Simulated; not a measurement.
All numbers below come from DFT PBE, scalar-relativistic, plane waves, PAW, and for the lanthanide a 4f-in-core norm-conserving potential. All cells share a 660 eV cutoff and Γ-centred k meshes spaced at most about 0.3 Å⁻¹ (about 0.25 or finer for metals, 2π included). No spin polarisation.

Each guess is relaxed in cell and atoms at zero pressure, on a coarse mesh first where it starts far from rest and then on a converged one. The steps can't lower the symmetry of the start, but it can rise. Energies are static (0 K, no zero-point motion).

Two unrelaxed guesses for NdAs:

A.

```
CELL_PARAMETERS angstrom
0.00000 2.90367 2.90367
2.90367 0.00000 2.90367
2.90367 2.90367 0.00000
ATOMIC_POSITIONS crystal
Nd 0.00000 0.00000 0.00000
As 0.75000 0.75000 0.75000
```

B.

```
CELL_PARAMETERS angstrom
0.00000 3.08499 3.08499
3.08499 0.00000 3.08499
3.08499 3.08499 0.00000
ATOMIC_POSITIONS crystal
Nd 0.00000 0.00000 0.00000
As 0.50000 0.50000 0.50000
```

Question: Do they relax into the same structure? If not, which is lower?

Answer: No. B ends lower, by 0.52 eV/atom. A: F-43m at 24.5 Å³/atom → F-43m (zinc blende type) at 37.2 Å³/atom; B: Fm-3m at 29.4 Å³/atom → Fm-3m (rock salt type) at 27.4 Å³/atom. Counting As atoms around Nd (those within 1.25 times the shortest such distance or 1.15 times the sum of covalent radii, 1.27 where that leaves under three), the end of A has Nd 4 and the end of B has Nd 6. End of A. Conventional cell: a = 6.676 Å. Nd is surrounded by 4 As at 2.89 Å; As is surrounded by 4 Nd at 2.89 Å. End of B. Conventional cell: a = 6.028 Å. Nd has 6 As at 3.01 Å; As is surrounded by 6 Nd at 3.01 Å.

Ends held by symmetry can be saddle points.

The lanthanide is trivalent by construction, without f bands, f moments or other valences.
